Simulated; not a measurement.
input.yaml

```yaml
crystal:
  lattice:
    - [0.0, 2.9478184417, 2.9478184417]
    - [2.9478184417, 0.0, 2.9478184417]
    - [2.9478184417, 2.9478184417, 0.0]
  atoms:
    - { symbol: Pd, position: [0.125, 0.125, 0.125], spin: -0.446 }
    - { symbol: Pd, position: [0.875, 0.875, 0.875], spin: -0.446 }
hamiltonian:
  xc: rpbe
  pseudopotentials:
    kind: paw
    paw:
      Pd: "pseudopotentials/Pd.paw"
basis:
  ecutwfc: 420
  fft_grid_basis: typed
kpoints:
  mp_grid: { grid: [15, 15, 15], shift: [0, 0, 0] }
magnetization:
  spin_polarized: true
scf:
  occupations: { method: fermi_dirac, width: 0.05 }
```

Output

```
Engine: dft, x86_64-unknown-linux-gnu
Pseudopotentials: kind: paw
Pseudopotential: Pd, paw, valence charge 18, recommended cutoff 420 eV (normal) 
Functional definition: RPBE
  parameter kappa = 0.804
  parameter beta = 0.06672455060314922
  exchange = rpbe_x(kappa = kappa, mu = beta*pi^2/3)
  correlation = pbe_c(beta = beta)
Crystal: 2 atoms, lattice volume = 51.231 Å³
Basis set: ecut = 420 eV, 965 PW (Γ)
Bands: 23, of which v1, the nominal top of the filled ones, is band 18 counted from 1 (17 counted from 0)
Symmetry: 48 space group operations
Space group: Fd-3m (ITA 227), of the structure as read, at distance tolerance 3.7e-5 Å
Magnetic group: BNS 227.128 (UNI 1630), of the structure as read, at distance tolerance 3.7e-5 Å
k-points: 120 of 3375
Non-local potential: Pd, projectors of the file, l = 0: 2, l = 1: 2, l = 2: 2, l = 3: 1
PAW form: soft (Blöchl's): semilocal exchange-correlation on the pseudo side does not see the compensation charge
PAW frozen core: Pd, regenerated for the run's functional, and the local potential with it (the file was generated under x = pbe(κ = 0.804, μ = 0.2195149727645171), c = pbe(β = 0.06672455060314922))
PAW one-centre angular grid: Pd, 590 points (default); XC on 64 Gauss nodes
Initial density: superposition of atomic densities (chi_scale 0.1, normalization cell)
Starting moments: Σ|m| = 0.892 μB on 2 of 2 sites
Initial wavefunctions: pseudopotential atomic-orbital guess
Functional: x = rpbe, c = pbe(β = 0.06672455060314922)
SCF iter   1: F=—  HF=-13960.791023 eV  |F-HF|=—  |Δ(HF+E_count)|=         —  Δρ=5.93e-2 (↑5.93e-2 ↓5.55e-2)  dr2=8.30e0  dr2_m=6.17e-3  M=-0.985 μB ∫|m|=0.989 μB  β_m=1.00  ethr=3.10e-3  ⟨swp⟩=5.8  Hψ=23010  notcnv=0
SCF iter   2: F=—  HF=-13959.470620 eV  |F-HF|=—  |Δ(HF+E_count)|=    1.32e0  Δρ=2.92e-2 (↑2.92e-2 ↓2.41e-2)  dr2=1.87e0  dr2_m=4.12e-3  M=-1.060 μB ∫|m|=1.086 μB  β_m=1.00  ethr=3.10e-3  ⟨swp⟩=2.2  Hψ=10989  notcnv=0
spin-set hold released at iteration 2 (site moments show no strong build): the magnetisation degrees of freedom join the quasi-Newton model from the next iteration; the mixer history was kept
SCF iter   3: F=—  HF=-13959.120246 eV  |F-HF|=—  |Δ(HF+E_count)|=   3.50e-1  Δρ=9.88e-3 (↑9.88e-3 ↓9.56e-3)  dr2=1.01e-1  dr2_m=2.68e-3  M=-0.950 μB ∫|m|=0.990 μB  β_m=0.30  ethr=3.10e-3  ⟨swp⟩=2.1  Hψ=9367  notcnv=0
SCF iter   4: F=—  HF=-13959.123913 eV  |F-HF|=—  |Δ(HF+E_count)|=   3.67e-3  Δρ=4.69e-3 (↑4.69e-3 ↓2.74e-3)  dr2=3.64e-3  dr2_m=5.54e-3  M=-0.904 μB ∫|m|=0.930 μB  β_m=0.37  ethr=2.80e-4  ⟨swp⟩=2.9  Hψ=11541  notcnv=0  defer=5
SCF iter   5: F=—  HF=-13959.130866 eV  |F-HF|=—  |Δ(HF+E_count)|=   6.95e-3  Δρ=2.35e-3 (↑2.35e-3 ↓1.95e-3)  dr2=5.33e-4  dr2_m=1.98e-3  M=-0.903 μB ∫|m|=0.933 μB  β_m=0.59  ethr=1.01e-5  ⟨swp⟩=2.4  Hψ=9701  notcnv=0  defer=5
SCF iter   6: F=—  HF=-13959.133900 eV  |F-HF|=—  |Δ(HF+E_count)|=   3.03e-3  Δρ=1.74e-4 (↑1.74e-4 ↓1.41e-4)  dr2=1.01e-5  dr2_m=9.56e-6  M=-0.909 μB ∫|m|=0.948 μB  β_m=0.79  ethr=1.48e-6  ⟨swp⟩=2.0  Hψ=11002  notcnv=0  defer=5
SCF iter   7: F=—  HF=-13959.133937 eV  |F-HF|=—  |Δ(HF+E_count)|=   3.66e-5  Δρ=1.09e-4 (↑1.09e-4 ↓9.79e-5)  dr2=3.35e-7  dr2_m=4.93e-6  M=-0.909 μB ∫|m|=0.950 μB  β_m=0.90  ethr=2.81e-8  ⟨swp⟩=2.0  Hψ=8060  notcnv=0  defer=5
SCF iter   8: F=—  HF=-13959.133941 eV  |F-HF|=—  |Δ(HF+E_count)|=   4.32e-6  Δρ=6.93e-5 (↑6.93e-5 ↓6.38e-5)  dr2=6.18e-8  dr2_m=2.07e-6  M=-0.909 μB ∫|m|=0.951 μB  β_m=0.95  ethr=2.78e-10  ⟨swp⟩=3.1  Hψ=13350  notcnv=0
SCF iter   9: F=—  HF=-13959.133942 eV  |F-HF|=—  |Δ(HF+E_count)|=   1.12e-6  Δρ=1.09e-5 (↑1.09e-5 ↓9.49e-6)  dr2=6.71e-9  dr2_m=4.74e-8  M=-0.911 μB ∫|m|=0.953 μB  β_m=0.97  ethr=1.72e-10  ⟨swp⟩=3.0  Hψ=13258  notcnv=0
SCF iter  10: F=-13959.133942 eV  HF=-13959.133942 eV  |F-HF|=2.18e-11  |Δ(HF+E_count)|=   5.05e-8  Δρ=1.58e-6 (↑5.55e-7 ↓1.58e-6)  dr2=1.49e-9  dr2_m=3.58e-10  M=-0.911 μB ∫|m|=0.953 μB  ethr=1.86e-11  ⟨swp⟩=2.4  Hψ=11069  notcnv=0
SCF 1 converged in 10 iterations: F = -13959.133942 eV  dr2 = 1.49e-9
SCF converged after 10 iterations
Magnetization: -0.9108 μB (17.5446 up, 18.4554 down)
Absolute magnetization: 0.9530 μB (∫|ρ↑−ρ↓|, with the PAW one-centre terms)
Spin contamination: 0.0049 ħ² per cell (⟨S²⟩ above its minimum at these occupations)
Per-site moments (μB) at R_I (Å): [(-0.44651240557682337, 1.0530653332057887), (-0.4465124055768234, 1.0530653332057887)]
Free energy (F): -13959.133942 eV
Harris-Foulkes:  -13959.133942 eV  (|F-HF|=2.18e-11)
Internal energy: -13959.094508 eV  (E = F + TS)
E sigma→0 (E₀):  -13959.114225 eV
Entropy (-TS):   -0.039434 eV (-19.717 meV/atom)
Fermi energy:    9.464859 eV
--- Per-component energies (eV) ---
  E_band       = -631.202248
  E_kinetic    = 1027.413345
  E_local      = -5597.991108  (includes V_loc(G=0)·N_el)
  E_nonlocal   = 434.880939
  E_hartree    = 2292.006975
  E_xc         = -334.645664
  E_vxc        = -418.347393  (∫ρ·V_xc dr)
  E_paw        = -7517.723868  (= ΣΔE_a)
  E_vpaw       = -661.176053  (= ΣTr[D̂ρ^β])
  E_aug_tail   = 0.000415  (compensation charges beyond the density's cutoff)
  E_ewald      = -4262.817860
  E_core_change = -0.217683  (= ΣΔE_core)
  E_smearing   = -0.039434  (= −TS)
  E_closure    = -0.000000  (closes the sum)
  Σ components = -13959.133942   (vs F -13959.133942, Δ=0.00e0)
```

Time and hardware: the run behind this (2 atoms in its input) took 6.9 s on 2 threads of Intel Xeon Platinum 8488C (Sapphire Rapids). The host was shared with other jobs. The program was a development build.
